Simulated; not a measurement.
Computed with an electronic-structure code, DFT PBE, scalar-relativistic, plane waves, PAW, and for the lanthanide a 4f-in-core norm-conserving potential. All cells share a 690 eV cutoff and Γ-centred k meshes spaced about 0.3 Å⁻¹ or finer (0.25 for metals, 2π included). No spin polarisation in the final relaxations.

These are static total energies at zero pressure. All come from trial cells, and lower structures may exist.

**Question.** Order these relaxed structures of K₃TmBi by energy, lowest first, with the energy over the lowest of them.
A.

```
K Tm Bi
1.0
     3.53097   -6.64627    0.00000
     3.53097    6.64627    0.00000
     0.00000    0.00000    5.99277
K Tm Bi
3 1 1
Direct
  0.30570 0.69430 0.00000
  0.69430 0.30570 0.00000
  0.50000 0.50000 0.50000
  0.00000 0.00000 0.00000
  0.00000 0.00000 0.50000
```

B.

```
K Tm Bi
1.0
     7.72920    0.00000    0.00000
    -3.86460    6.69368    0.00000
     0.00000    0.00000    5.83063
K Tm Bi
3 1 1
Direct
  0.50000 0.00000 0.50000
  0.00000 0.50000 0.50000
  0.50000 0.50000 0.50000
  0.00000 0.00000 0.00000
  0.00000 0.00000 0.50000
```

**Answer.** A (0 meV/atom), B (13 meV/atom). Forms: A Cmmm; B P6/mmm. Counting all near atoms (those within 1.25 times the shortest distance at each site; a plus sign parts nearer from farther groups; a slash parts the counts of unlike sites): A has K 2+4/7, Tm 2, Bi 2+2; B has K 6, Tm 2, Bi 2. Even the lowest lies +0.12 eV/atom against the elements.

For metals, differences of a few meV/atom aren't resolved. Spin–orbit coupling, which can matter for Bi, is left out. Cells relaxed within their symmetry can be saddle points. Some candidate types were left out of the draw beforehand, so a known form may be missing.

The lanthanide is trivalent by construction, without f bands, f moments or other valences. The reference runs of the other elements, and any phases without the lanthanide, used 420 eV, which shifts energies against them by under 10 meV/atom. The lanthanide's reference is the lowest of its hcp, dhcp and fcc cells.

Timing: 4 of the runs behind this (PBE cell relaxation; inputs of 5 atoms) needed 63 s to 5.6 min of wall time each, on one thread of Arm Neoverse V1. Launch command: `dft run input.yaml --threads 1 --pin off --max-ram 2816MiB --backend cpu --events-out ev --progress --plain --runs-dir out`. The hosts were shared, and the program was a development build.
